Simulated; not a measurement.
**Equation of state of sodium, dhcp**

Level of theory: DFT, LDA (PW92), plane waves (420 eV) with PAW, scalar-relativistic. The PAW files were generated under PBE, with cores re-solved for the functional.

The cell is scaled uniformly from the relaxed one, with fractional coordinates and shape fixed. Energies are extrapolated to zero smearing, pressures are those at the given smearing. Magnetic state: spin not included.

| V (Å³/atom) | E − E₀ (meV/atom) | P (GPa) |
| --- | --- | --- |
| 29.460 | 16.1 | 1.46 |
| 30.799 | 6.6 | 0.87 |
| 32.138 | 1.5 | 0.39 |
| 33.477 | 0.0 | 0.00 |
| 34.817 | 1.6 | -0.33 |
| 36.156 | 5.7 | -0.60 |
| 37.495 | 11.8 | -0.83 |

Problem. Fit a third-order Birch-Murnaghan equation.

Solution. V₀ = 33.41 Å³/atom, B₀ = 9.1 GPa, B₀′ = 3.7.

Run times: 7 timed runs behind this (inputs of 4 atoms) took 1.3 to 2.9 s of wall time each (median 1.8 s), on 2 threads of Arm Neoverse V2. The hosts were shared, and the program was a development build.
